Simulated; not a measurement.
## AuCu3-type YPt3

**The experiment.** The Crystallography Open Database holds a cell as deposited of cubic YPt3 (space group Pm-3m), temperature not stated (1973): a = 4.069 Å, 16.84 Å³/atom.

Computed with an electronic-structure code (plane waves, PAW, 420 eV cutoff): PBE, scalar-relativistic, no spin polarisation, Γ-centred 8×8×8 mesh, 0.05 eV Gaussian smearing. The datasets are the program's generated set soft_2.

```yaml
crystal:
  lattice:
    - [4.12382, 0.00000, 0.00000]
    - [0.00000, 4.12382, 0.00000]
    - [0.00000, 0.00000, 4.12382]
  atoms:
    - { symbol: Y, position: [0.00000, 0.00000, 0.00000] }
    - { symbol: Pt, position: [0.00000, 0.50000, 0.50000] }
    - { symbol: Pt, position: [0.50000, 0.50000, 0.00000] }
    - { symbol: Pt, position: [0.50000, 0.00000, 0.50000] }
```

The start was a prototype's sites filled with these elements; the Crystallography Open Database holds the compound in this structure.

The geometry was relaxed with PBE and stays fixed; the gap of the first row includes a band path, the others are on their meshes. A negative pressure means that the level wants a smaller cell.

| level | k-mesh | gap (eV) | P (GPa) | rough cost (core-min) |
| --- | --- | --- | --- | --- |
| PBE | 8×8×8 | metal | 0.0 | – |

(1) One more run on this cell gave a gap of zero (metallic), a pressure of -11.8 GPa. Which level was it?
A. LDA (8×8×8)
B. PBEsol (8×8×8)
C. PBE with spin–orbit coupling (8×8×8)
D. r²SCAN (8×8×8, 500 eV)

(2) One more run on this cell gave a gap of zero (metallic), a pressure of -0.3 GPa. Which level was it?
A. PBE with spin–orbit coupling (8×8×8)
B. LDA (8×8×8)
C. r²SCAN (8×8×8, 500 eV)
D. PBEsol (8×8×8)

Answers:

(1) A.

(2) A.

The levels offered and not asked for:
```
 level         k-mesh  gap (eV)  P (GPa)  rough cost (core-min)
r²SCAN  8×8×8, 500 eV     metal     -3.4                    0.3
PBEsol          8×8×8     metal     -7.7                   0.11
```

**Reading the ladder.**

To first order a pressure P at this geometry moves the equilibrium volume by ΔV/V ≈ P/B0, with B0 = 171 GPa from PBE's equation of state: r²SCAN −3.43/170.9 = −2.0 %, about 17.2 Å³/atom; PBEsol −7.70/170.9 = −4.5 %, about 16.7 Å³/atom; LDA −11.84/170.9 = −6.9 %, about 16.3 Å³/atom (from 17.53). These are estimates, not relaxations, and those over 6 % overshoot where the cell shrinks, since it stiffens.

The database's cell has 16.84 Å³/atom; among these estimates PBEsol comes closest.

The pressures rise from LDA over PBEsol to PBE. The gradient terms favour an uneven density and so weaken the binding; PBEsol's are smaller than PBE's, and LDA has none.

**Comparison.** The computed cell (4.124 Å, 17.53 Å³/atom) differs from the database's by +4.1 % in volume, about +1.3 % in length. PBE usually overestimates volumes by a few per cent. Spin–orbit coupling, left out, also moves the volume of such heavy elements' compounds.

Pressures are a third of the stress tensor's trace; costs are rough, on shared cores (Intel(R) Xeon(R) Processor @ 2.70GHz).

YPt3 is metallic at every level, so the functionals differ here in how tightly they bind the lattice, not in the kind of ground state. Cohesion in such a compound comes from the broad Pt 5d band and its mixing with the Y 4d states, with charge drawn towards the more electronegative Pt. The larger Y atoms also hold the Pt sublattice wider than in elemental platinum.

Spin–orbit coupling shifts the pressure by only -0.3 GPa, far too little to account for PBE's excess volume, which therefore lies mainly with the exchange-correlation functional. The small shift is plausible because the Pt 5d shell is nearly full: the coupling splits and reorders levels that are mostly occupied, so much of its effect on the bonding cancels. It may still reshape the bands near the Fermi level considerably.

Thermal expansion and zero-point motion would put the static experimental volume somewhat below the measured one, which probably brings it still nearer to the PBEsol estimate and further from that of r²SCAN.
